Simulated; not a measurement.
# Al4Cr: a scan of SCF settings

Wanted: the cost and the effect of other mixers, smearings and limits on one cell of Al4Cr. We look at Al₄Cr: a strained cell with displaced atoms (not relaxed), with 15 atoms per cell.

Program: an electronic-structure code. Level of theory: DFT PBE, PAW, plane waves, scalar-relativistic. These are calculated values, not measurements.

7 further runs of the same task are left out: 6 that didn't finish, 1 set aside as unsound or not needed.

**1. The structure to begin with**

The structure is triclinic, space group P1 (No. 1). Conventional cell: a = 5.020 Å, b = 5.335 Å, c = 8.960 Å, α = 76.18°, β = 84.95°, γ = 77.52°. Cr (site symmetry 1) has 2 Al at 2.18 to 2.26 Å as nearest neighbours. Cr (site symmetry 1) has 3 Al at 2.34 to 2.46 Å as nearest neighbours. Al (site symmetry 1) is surrounded by 2 Cr at 2.33 to 2.37 Å and 1 Al at 2.50 Å. Cr (site symmetry 1) has 2 Al at 1.96 to 2.14 Å as nearest neighbours. Al (site symmetry 1) has 6 Al at 2.49 to 2.80 Å and 3 Cr at 2.55 to 2.86 Å as nearest neighbours. Al (site symmetry 1) is surrounded by 2 Cr at 2.51 to 2.57 Å and 7 Al at 2.53 to 2.91 Å. Al (site symmetry 1) has 3 Cr at 2.34 to 3.06 Å and 9 Al at 2.62 to 3.19 Å as nearest neighbours. Al (site symmetry 1) is surrounded by 6 Al at 2.32 to 2.80 Å and 3 Cr at 2.62 to 2.85 Å. Only part of the 15 independent sites is listed.

Structure file:

```
Cr Al
1.0
     5.33197   -0.15956   -0.07265
     2.93535   -8.79046    0.12329
     1.02073    0.06374   -4.91510
Cr Al
3 12
Cartesian
  2.4563 -2.6895 -0.8687
  5.2883 -6.3836 -0.6870
  7.9257 -8.8318 -3.9501
  5.7472 -8.4226 -4.6554
  6.5858 -8.6858 -1.7818
  4.8494 -1.9650 -0.6996
  7.5895 -6.7117 -0.3836
  4.0044 -2.3351 -3.2350
  6.6985 -6.6386 -3.1902
  6.0925 -1.4008 -2.8333
  3.5401 -7.5842 -2.5548
  6.2935 -3.9955 -2.1965
  3.4524 -4.6393 -2.3559
  7.5068 -3.9247 -4.5322
  5.0344 -4.2932 -4.3525
```

In tables a label like Al15 counts atoms in the order of input.yaml; a structure file may count by element.

Changes shown after the default run: Broyden, β 0.3, history 8, no preconditioner; Fermi–Dirac width 0.0005 eV, no switch to direct minimisation; Broyden, β 0.3, history 3, no preconditioner; MSR1 mixing, preconditioner LDOS; iteration limit 15; direct minimisation.

The search for lower states is off throughout, and inputs that name a mixer don't switch to direct minimisation unless they say so. Spin polarisation is off.

**2. Default SCF settings**

Input file input.yaml:

```yaml
crystal:
  lattice:
    - [5.331966, -0.159562, -0.072653]
    - [2.935348, -8.790458, 0.123286]
    - [1.020731, 0.063739, -4.9151]
  atoms:
    - { symbol: Cr, position: [0.259565, 0.302552, 0.180496] }
    - { symbol: Cr, position: [0.568516, 0.716956, 0.149349] }
    - { symbol: Al, position: [0.365306, 0.958527, 0.9658] }
    - { symbol: Cr, position: [0.781468, 0.996438, 0.817099] }
    - { symbol: Al, position: [0.62357, 0.979511, 0.377868] }
    - { symbol: Al, position: [0.767474, 0.210592, 0.136281] }
    - { symbol: Al, position: [0.997003, 0.746021, 0.082011] }
    - { symbol: Al, position: [0.481061, 0.261676, 0.657628] }
    - { symbol: Al, position: [0.719294, 0.746916, 0.657171] }
    - { symbol: Al, position: [0.953821, 0.146147, 0.566018] }
    - { symbol: Al, position: [0.084222, 0.865165, 0.540244] }
    - { symbol: Al, position: [0.851567, 0.442299, 0.445392] }
    - { symbol: Al, position: [0.264096, 0.526509, 0.488624] }
    - { symbol: Al, position: [0.992552, 0.435115, 0.918336] }
    - { symbol: Al, position: [0.506406, 0.485653, 0.890242] }
hamiltonian:
  xc: pbe
  pseudopotentials: { kind: paw }
basis:
  ecutwfc: 420
kpoints:
  mp_grid: { grid: [3, 2, 3] }
scf:
  occupations: { method: gaussian, width: 0.1 }
  lower_state_search: "off"
output:
  forces: true
  stress: true
  write_density: true
  write_potential: true
  elf: true
  volumetric_format: npy
```

The run is started by

```sh
dft run input.yaml --threads 2 --pin off --max-ram 5120MiB --backend cpu --events-out ev --progress --plain --runs-dir out
```

Standard output:

```text
Engine: dft, x86_64-unknown-linux-gnu
Pseudopotentials: kind: paw
Pseudopotential: Cr, paw, valence charge 14, recommended cutoff 420 eV (normal), Cr.paw
Pseudopotential: Al, paw, valence charge 3, recommended cutoff 420 eV (normal), Al.paw
Functional definition: PBE
  parameter kappa = 0.804
  parameter beta = 0.06672455060314922
  exchange = pbe_x(kappa = kappa, mu = beta*pi^2/3)
  correlation = pbe_c(beta = beta)
Crystal: 15 atoms, lattice volume = 227.343 Å³
Basis set: ecut = 420 eV, 4441 PW (Γ), exchange–correlation on 72×128×72 points (8 copies of the dense FFT grid, shifted against one another)
Bands: 54, of which v1, the nominal top of the filled ones, is band 39 counted from 1 (38 counted from 0)
Symmetry: 1 space group operations
Space group: P1 (ITA 1), of the structure as read, at distance tolerance 6.1e-5 Å
k-points: 10 of 18 (time reversal used)
Non-local potential: Cr, projectors of the file, l = 0: 3, l = 1: 2, l = 2: 3, l = 3: 1
Non-local potential: Al, projectors of the file, l = 0: 2, l = 1: 2, l = 2: 1
PAW form: soft (Blöchl's): semilocal exchange-correlation on the pseudo side does not see the compensation charge
PAW one-centre angular grid: Cr, 590 points (default); XC on 64 Gauss nodes
PAW one-centre angular grid: Al, 110 points (default); XC on 64 Gauss nodes
Initial density: superposition of atomic densities (neutral atoms: chi_scale 0, normalization atom), corrected by the library's trained network
Initial wavefunctions: pseudopotential atomic-orbital guess
Functional: x = pbe(κ = 0.804, μ = 0.2195149727645171), c = pbe(β = 0.06672455060314922)
SCF iter   1: F=—  HF=-16577.343476 eV  |F-HF|=—  |Δ(HF+E_count)|=         —  Δρ=8.68e-3  dr2=2.09e-1  ethr=1.77e-3  ⟨swp⟩=6.9  Hψ=2473  notcnv=0
preconditioner: auto → Kerker (q_TF=auto, 2.283 Å⁻¹)  [metal: Δε(μ)=0.021 eV  Ē_g=5.429 eV  σ=0.100 eV  W_gap=0.12  n_scr=42 (ndim 8)  ℏωp=18.1 eV  f_vac=0.000  D(μ)=9.36/eV (n_scr^D=78)]
SCF iter   2: F=—  HF=-16577.331153 eV  |F-HF|=—  |Δ(HF+E_count)|=   1.23e-2  Δρ=3.42e-3  dr2=2.89e-2  ethr=2.68e-4  ⟨swp⟩=1.0  Hψ=630  notcnv=0
SCF iter   3: F=—  HF=-16577.328293 eV  |F-HF|=—  |Δ(HF+E_count)|=   2.86e-3  Δρ=1.02e-3  dr2=3.13e-3  ethr=3.70e-5  ⟨swp⟩=1.7  Hψ=628  notcnv=0
SCF iter   4: F=—  HF=-16577.327964 eV  |F-HF|=—  |Δ(HF+E_count)|=   3.28e-4  Δρ=1.80e-4  dr2=1.30e-4  ethr=4.01e-6  ⟨swp⟩=2.6  Hψ=733  notcnv=0
SCF iter   5: F=—  HF=-16577.327932 eV  |F-HF|=—  |Δ(HF+E_count)|=   3.29e-5  Δρ=6.34e-5  dr2=1.34e-5  ethr=1.66e-7  ⟨swp⟩=2.7  Hψ=764  notcnv=0
SCF iter   6: F=—  HF=-16577.327990 eV  |F-HF|=—  |Δ(HF+E_count)|=   5.81e-5  Δρ=1.96e-5  dr2=1.09e-6  ethr=1.72e-8  ⟨swp⟩=2.7  Hψ=859  notcnv=0
SCF iter   7: F=—  HF=-16577.327990 eV  |F-HF|=—  |Δ(HF+E_count)|=   1.39e-7  Δρ=6.62e-6  dr2=1.18e-7  ethr=1.28e-10  ⟨swp⟩=14.1  Hψ=3556  notcnv=0
SCF iter   8: F=-16577.327990 eV  HF=-16577.327990 eV  |F-HF|=7.77e-9  |Δ(HF+E_count)|=   1.78e-8  Δρ=1.84e-6  dr2=1.04e-8  ethr=1.28e-10  ⟨swp⟩=7.0  Hψ=2579  notcnv=0
SCF 1 converged in 8 iterations: F = -16577.327990 eV  dr2 = 1.04e-8
SCF converged after 8 iterations
Free energy (F): -16577.327990 eV
Harris-Foulkes:  -16577.327990 eV  (|F-HF|=7.77e-9)
Internal energy: -16577.277310 eV  (E = F + TS)
E sigma→0 (E₀):  -16577.302650 eV
Entropy (-TS):   -0.050679 eV (-3.379 meV/atom)
Fermi energy:    9.464199 eV
--- Per-component energies (eV) ---
  E_band       = -634.537222
  E_kinetic    = 1331.729146
  E_local      = -6983.435069  (includes V_loc(G=0)·N_el)
  E_nonlocal   = 377.220261
  E_hartree    = 3155.974951
  E_xc         = -903.005478
  E_vxc        = -890.965956  (∫ρ·V_xc dr)
  E_paw        = -9206.128506  (= ΣΔE_a)
  E_vpaw       = -781.031418  (= ΣTr[D̂ρ^β])
  E_aug_tail   = 0.001078  (compensation charges beyond the density's cutoff)
  E_ewald      = -4349.633692
  E_smearing   = -0.050679  (= −TS)
  E_closure    = -0.000000  (closes the sum)
  Σ components = -16577.327990   (vs F -16577.327990, Δ=0.00e0)
--- Forces (eV/Å), atoms counted from 1 ---
  atom   1  Cr     2.20064875     4.39523397    -1.50141520
  atom   2  Cr    -1.15191624     0.72273353    -1.88299802
  atom   3  Al    -3.24623407    -1.76017397    -0.68131301
  atom   4  Cr    -4.49253652    -2.13535755    -6.70717126
  atom   5  Al    -1.52236292    -1.24493641     0.63750214
  atom   6  Al     0.59424969    -0.29977780     1.60879052
  atom   7  Al     2.34873736     0.44165059     0.99226387
  atom   8  Al    -2.73142229     1.29701769    -0.49168022
  atom   9  Al    -0.95129752     1.89079227     0.37157314
  atom  10  Al     5.36388639    -1.64599760     1.56988395
  atom  11  Al     6.10931126     4.98466444     4.98712857
  atom  12  Al    -1.57317702    -1.52773086     0.34282671
  atom  13  Al     0.78571093    -1.42613893     2.44264829
  atom  14  Al    -1.01428626    -2.19688266     0.68109228
  atom  15  Al    -0.71931783    -1.49509991    -2.36915663
  max |Σ_I F_I| component: 2.49e-5 eV/Å
--- Stress (GPa, compression-positive) ---
       12.967333       7.307782       4.872156
        7.307781      11.196240       1.650706
        4.872157       1.650706      11.559567
  P = ⅓ Tr σ = 11.9077 GPa (119.077 kbar)
--- Band table (eV; the first three rows and the last of 10) ---
  k-point 0: bands = ["-61.4576", "-61.3752", "-61.2973", "-32.9647", "-32.8780", "-32.8374", "-32.8030", "-32.7968", "-32.7715", "-32.7677", "-32.7556", "-32.6238", "-1.3036", "0.3513", "1.0122", "3.9041", "4.0587", "4.5000", "4.6996", "4.8407", "5.0183", "5.5006", "5.7245", "5.9926", "6.4494", "6.5581", "6.8048", "7.0847", "7.3425", "7.4218", "7.5978", "7.8763", "8.1189", "8.2583", "8.4772", "8.6226", "8.8220", "8.9674", "9.0635", "9.3551", "9.6626", "9.9494", "10.1429", "10.6691", "10.7691", "10.8036", "11.0491", "11.4771", "11.7632", "12.0406", "12.3767", "12.6281", "12.7211", "13.0973"]
  k-point 1: bands = ["-61.4576", "-61.3752", "-61.2973", "-32.9647", "-32.8781", "-32.8374", "-32.8031", "-32.7967", "-32.7717", "-32.7678", "-32.7556", "-32.6239", "-0.6842", "0.8575", "1.4148", "1.8802", "3.0220", "3.7688", "4.1981", "4.6022", "5.0187", "5.4006", "5.8839", "6.0343", "6.4384", "6.7035", "7.1545", "7.3972", "7.6830", "7.8197", "7.9181", "8.0292", "8.3067", "8.4412", "8.5806", "8.7869", "8.9109", "9.1111", "9.4820", "9.5678", "9.7212", "10.0911", "10.3752", "10.6279", "10.7471", "10.9312", "11.2534", "11.4784", "11.6270", "11.8961", "12.1534", "12.4474", "12.6178", "12.8804"]
  k-point 2: bands = ["-61.4576", "-61.3752", "-61.2973", "-32.9647", "-32.8780", "-32.8374", "-32.8030", "-32.7968", "-32.7715", "-32.7677", "-32.7556", "-32.6238", "-1.0213", "-0.5541", "2.6038", "3.0998", "3.8763", "4.1545", "4.6654", "4.9325", "5.0642", "5.3559", "5.5672", "5.7949", "6.4105", "6.7005", "6.8880", "7.0368", "7.3789", "7.4961", "7.7821", "8.1618", "8.2822", "8.3539", "8.4993", "8.6169", "8.7977", "8.9970", "9.1367", "9.4207", "9.8955", "10.0321", "10.0770", "10.5386", "10.7352", "11.0324", "11.2114", "11.6814", "11.8135", "12.0244", "12.2073", "12.3716", "12.4547", "12.7839"]
  k-point 9: bands = ["-61.4576", "-61.3752", "-61.2973", "-32.9647", "-32.8781", "-32.8375", "-32.8031", "-32.7967", "-32.7717", "-32.7678", "-32.7556", "-32.6239", "0.1218", "0.7566", "1.5500", "2.0020", "2.4825", "2.8627", "3.2214", "4.2265", "4.5821", "5.1763", "5.6090", "6.2631", "6.5060", "7.0961", "7.4778", "7.6298", "7.8053", "8.0071", "8.1809", "8.2751", "8.5107", "8.5573", "8.7527", "8.9026", "9.1103", "9.2051", "9.4689", "9.5786", "9.8928", "10.1930", "10.6211", "10.8246", "11.0888", "11.5169", "11.6010", "11.8393", "12.2250", "12.3753", "12.5164", "12.6985", "13.0517", "13.4355"]
```

Run time: 3.9 s. Hardware: 2 threads of Intel Xeon 6975P-C (Granite Rapids), shared host; peak memory 0.65 GiB.

With the default settings (MSR1 mixing, preconditioner Kerker) the run converges in 8 iterations, with no gap on the k-mesh.

Density in a lattice plane of the grid's cell (edges 9.27 and 5.02 Å, at 0.260 of the third edge), which holds Cr and Al.

Values in e/Å³, 6 rows by 12 columns:
```
 0.15  0.11  0.09  0.19  0.31  0.26  0.21  0.16  0.11  0.09  0.11  0.15
 0.11  0.09  0.09  0.14  0.22  0.25  0.25  0.20  0.11  0.10  0.13  0.13
 0.11  0.12  0.13  0.15  0.20  0.26  0.07  0.11  0.18  0.18  0.18  0.16
 0.11  0.11  0.15  0.68  1.02  0.30  0.21  0.18  0.17  0.19  0.22  0.16
 0.15  0.12  0.16  6.79 13.88  0.38  0.17  0.14  0.17  0.18  0.19  0.19
 0.10  0.15  0.12  0.33  0.57  0.27  0.18  0.17  0.18  0.15  0.16  0.16
```
Columns run along the first of these edges and rows up along the second, over one cell in 12 and 6 even steps from the bottom left corner. Atoms in the plane (fractional): Cr at (0.30, 0.18), Al at (0.53, 0.49).

ELF in the same plane.

Ten even steps from ' ' (0.05) to '@' (0.93):
```
..--==--::--++********++++==++++++==--::--====::
==--::....--**##%%##**++++**++==::......::--====
::::......::==++++++++++**##**==::....::--------
::::::::----====++++++--....--++==----======--::
::::==++++++======****....::  **********++++==--
::--==++++--......--**++    ::********######++--
::----==::..--**==..==****==++++++++++++****++==
======--..::##@@@@++..==++======++======++****++
::++++==....++%%##--..========******++==++****::
  --++==::..........==++====++####**++==++++--  
```
Columns run along the first of these edges and rows up along the second, over one cell in 24 and 10 even steps from the bottom left corner. Atoms in the plane (fractional): Cr at (0.30, 0.18), Al at (0.53, 0.49).

Both are smooth fields of the valence electrons: close to the nuclei they are not physical.

Outside the cores ELF peaks at 0.86 on the Al–Al line, 1.2 Å from Al; 0.78 beside Al, off the lines to its neighbours, 1.2 Å from Al; 0.74 on the Al–Cr line, 1.1 Å from Al.

**3. Broyden, β 0.3, history 8, no preconditioner**

input.yaml: that of step 2 with these lines changed.

```diff
@@ -31,2 +31,5 @@
   lower_state_search: "off"
+  algorithm: density_mixing
+  max_iter: 70
+  mixing: { algorithm: broyden, ndim: 8, beta: 0.3, preconditioner: none }
 output:
@@ -34,5 +37 @@
   stress: true
-  write_density: true
-  write_potential: true
-  elf: true
-  volumetric_format: npy
```

The run is started by

```sh
dft run input.yaml --threads 2 --pin off --max-ram 5120MiB --backend cpu --events-out ev --progress --plain --runs-dir out
```

Standard output:

```text
[... 23 lines as in an earlier run ...]
SCF iter   1: F=—  HF=-16577.343427 eV  |F-HF|=—  |Δ(HF+E_count)|=         —  Δρ=8.68e-3  dr2=2.09e-1  ethr=1.77e-3  ⟨swp⟩=7.0  Hψ=2473  notcnv=0
SCF iter   2: F=—  HF=-16577.595132 eV  |F-HF|=—  |Δ(HF+E_count)|=   2.52e-1  Δρ=4.18e-2  dr2=7.82e0  ethr=2.68e-4  ⟨swp⟩=2.3  Hψ=916  notcnv=0  defer=69  κ⁻¹=1.0e0(r=1)
SCF iter   3: F=—  HF=-16577.349830 eV  |F-HF|=—  |Δ(HF+E_count)|=   2.45e-1  Δρ=1.12e-2  dr2=5.24e-1  ethr=2.68e-4  ⟨swp⟩=2.0  Hψ=728  notcnv=0  defer=69  κ⁻¹=1.7e-2(r=2)
SCF iter   4: F=—  HF=-16577.333593 eV  |F-HF|=—  |Δ(HF+E_count)|=   1.62e-2  Δρ=6.47e-3  dr2=1.70e-1  ethr=2.68e-4  ⟨swp⟩=1.7  Hψ=632  notcnv=0  defer=44  κ⁻¹=2.2e-3(r=3)
[... 5 lines left out ...]
SCF iter  10: F=—  HF=-16577.327990 eV  |F-HF|=—  |Δ(HF+E_count)|=   9.38e-5  Δρ=5.53e-5  dr2=6.20e-6  ethr=3.80e-8  ⟨swp⟩=2.1  Hψ=659  notcnv=0  κ⁻¹=4.7e-7(r=8)
SCF iter  11: F=—  HF=-16577.327990 eV  |F-HF|=—  |Δ(HF+E_count)|=   5.17e-7  Δρ=1.85e-5  dr2=5.81e-7  ethr=7.94e-9  ⟨swp⟩=2.4  Hψ=678  notcnv=0  κ⁻¹=1.1e-6(r=8)
SCF iter  12: F=-16577.327990 eV  HF=-16577.327990 eV  |F-HF|=2.27e-8  |Δ(HF+E_count)|=   1.26e-8  Δρ=6.97e-6  dr2=7.91e-8  ethr=1.28e-10  ⟨swp⟩=3.0  Hψ=1698  notcnv=0
SCF 1 converged in 12 iterations: F = -16577.327990 eV  dr2 = 7.91e-8
SCF converged after 12 iterations
Stability not checked: this state was not tested for a lower state beside it, because the mixer in use, unlike msr1, does not test its closes by its own steps (another_mixer; see scf.mixing.algorithm and scf.lower_state_search)
Free energy (F): -16577.327990 eV
Harris-Foulkes:  -16577.327990 eV  (|F-HF|=2.27e-8)
Internal energy: -16577.277311 eV  (E = F + TS)
E sigma→0 (E₀):  -16577.302650 eV
Entropy (-TS):   -0.050679 eV (-3.379 meV/atom)
Fermi energy:    9.464190 eV
[... 37 lines left out: energy terms, forces, stress ...]
```

It took 3.3 s on 2 threads of Intel Xeon 6975P-C (Granite Rapids), shared host; peak memory 0.6 GiB.

It takes 12 iterations (default 8). Against the default run: the same free energy.

**4. Fermi–Dirac width 0.0005 eV, no switch to direct minimisation**

input.yaml: that of step 3 with these lines changed.

```diff
@@ -29,3 +29,3 @@
 scf:
-  occupations: { method: gaussian, width: 0.1 }
+  occupations: { method: fermi_dirac, width: 0.0005 }
   lower_state_search: "off"
@@ -33,3 +33,3 @@
   max_iter: 70
-  mixing: { algorithm: broyden, ndim: 8, beta: 0.3, preconditioner: none }
+  mixing: {}
 output:
```

The run is started by

```sh
dft run input.yaml --threads 2 --pin off --max-ram 5120MiB --backend cpu --events-out ev --progress --plain --runs-dir out
```

Standard output:

```text
[... 23 lines as in an earlier run ...]
SCF iter   1: F=—  HF=-16577.318735 eV  |F-HF|=—  |Δ(HF+E_count)|=         —  Δρ=9.33e-3  dr2=2.43e-1  ethr=1.77e-3  ⟨swp⟩=6.2  Hψ=2338  notcnv=0  defer=16
preconditioner: auto → Resta (q_TF=auto, 2.283 Å⁻¹)  ε∞=12.1  [insulator: Δε(μ)=0.021 eV  Ē_g=5.429 eV  σ=0.001 eV  W_gap=1.00  n_scr=42 (ndim 8)  ℏωp=18.1 eV  f_vac=0.000  D(μ)=0.00/eV (n_scr^D=0)  ε∞_Penn≈12.1]
SCF iter   2: F=—  HF=-16577.300741 eV  |F-HF|=—  |Δ(HF+E_count)|=   1.80e-2  Δρ=3.88e-3  dr2=3.89e-2  ethr=3.11e-4  ⟨swp⟩=1.3  Hψ=633  notcnv=0  defer=57
SCF iter   3: F=—  HF=-16577.297478 eV  |F-HF|=—  |Δ(HF+E_count)|=   3.26e-3  Δρ=8.74e-4  dr2=1.77e-3  ethr=4.98e-5  ⟨swp⟩=2.3  Hψ=595  notcnv=0  defer=22
automatic band count: iteration 3 solves 48 bands in place of 54: the levels show a gap, and the empty bands left out lie too high to hold charge; the band table lists the bands solved (type scf.n_extra_bands for more)
SCF iter   4: F=—  HF=-16577.297420 eV  |F-HF|=—  |Δ(HF+E_count)|=   5.73e-5  Δρ=1.63e-4  dr2=5.70e-5  ethr=2.27e-6  ⟨swp⟩=2.1  Hψ=675  notcnv=0  defer=22
SCF iter   5: F=—  HF=-16577.297463 eV  |F-HF|=—  |Δ(HF+E_count)|=   4.26e-5  Δρ=4.99e-5  dr2=4.80e-6  ethr=7.30e-8  ⟨swp⟩=2.5  Hψ=783  notcnv=0  defer=22
SCF iter   6: F=—  HF=-16577.297462 eV  |F-HF|=—  |Δ(HF+E_count)|=   5.82e-7  Δρ=1.21e-5  dr2=2.70e-7  ethr=6.15e-9  ⟨swp⟩=2.6  Hψ=900  notcnv=0  defer=22
SCF iter   7: F=-16577.297462 eV  HF=-16577.297462 eV  |F-HF|=2.02e-8  |Δ(HF+E_count)|=   3.99e-8  Δρ=4.01e-6  dr2=2.51e-8  ethr=1.28e-10  ⟨swp⟩=4.0  Hψ=1418  notcnv=0
the last iteration of the SCF fills more bands at one k-point than at another: 38 at k=1 and 40 at k=0 (a band counts as filled where it holds over half of its capacity, the bands of one level by their mean; [...]
SCF 1 converged in 7 iterations: F = -16577.297462 eV  dr2 = 2.51e-8
SCF converged after 7 iterations
Free energy (F): -16577.297462 eV
Harris-Foulkes:  -16577.297462 eV  (|F-HF|=2.02e-8)
Internal energy: -16577.297462 eV  (E = F + TS)
E sigma→0 (E₀):  -16577.297462 eV
Fermi energy:    9.458584 eV
--- Per-component energies (eV) ---
  E_band       = -634.512716
  E_kinetic    = 1331.694402
  E_local      = -6983.427442  (includes V_loc(G=0)·N_el)
  E_nonlocal   = 377.208119
  E_hartree    = 3155.983675
  E_xc         = -903.010816
  E_vxc        = -890.970945  (∫ρ·V_xc dr)
  E_paw        = -9206.112785  (= ΣΔE_a)
  E_vpaw       = -780.994642  (= ΣTr[D̂ρ^β])
  E_aug_tail   = 0.001078  (compensation charges beyond the density's cutoff)
  E_ewald      = -4349.633692
  E_smearing   = -0.000000  (= −TS)
  E_closure    = -0.000000  (closes the sum)
  Σ components = -16577.297462   (vs F -16577.297462, Δ=0.00e0)
--- Forces (eV/Å), atoms counted from 1 ---
  atom   1  Cr     2.21843908     4.44743491    -1.44706257
  atom   2  Cr    -1.17603822     0.68273260    -1.90630576
  atom   3  Al    -3.25790397    -1.74421915    -0.67421686
  atom   4  Cr    -4.50864238    -2.15444642    -6.69950518
  atom   5  Al    -1.53165172    -1.23352763     0.63383393
  atom   6  Al     0.59132871    -0.28273093     1.63743794
  atom   7  Al     2.34091235     0.45318087     0.99390987
  atom   8  Al    -2.76017574     1.31107189    -0.51890143
  atom   9  Al    -0.97134576     1.89161904     0.34512225
  atom  10  Al     5.40656480    -1.63514663     1.54001962
  atom  11  Al     6.13622377     4.98346599     4.99845190
  atom  12  Al    -1.53708366    -1.51458133     0.32288815
  atom  13  Al     0.75698299    -1.41546305     2.44602837
  atom  14  Al    -1.05266200    -2.25191933     0.68654170
  atom  15  Al    -0.65493827    -1.53747508    -2.35818739
  max |Σ_I F_I| component: 5.45e-5 eV/Å
--- Stress (GPa, compression-positive) ---
       13.095053       7.539320       4.902585
        7.539323      11.208031       1.823072
        4.902587       1.823070      11.406041
  P = ⅓ Tr σ = 11.9030 GPa (119.030 kbar)
```

Wall time 2.6 s (2 threads of Intel Xeon 6975P-C (Granite Rapids), shared host); peak memory 0.62 GiB.

Compared with step 2: free energy shifted by +2.0 meV/atom, zero-width estimate shifted by +0.3 meV/atom, forces change by up to 0.078 eV/Å; 7 iterations in place of 8.

(Part 1 of 2 ends here.)
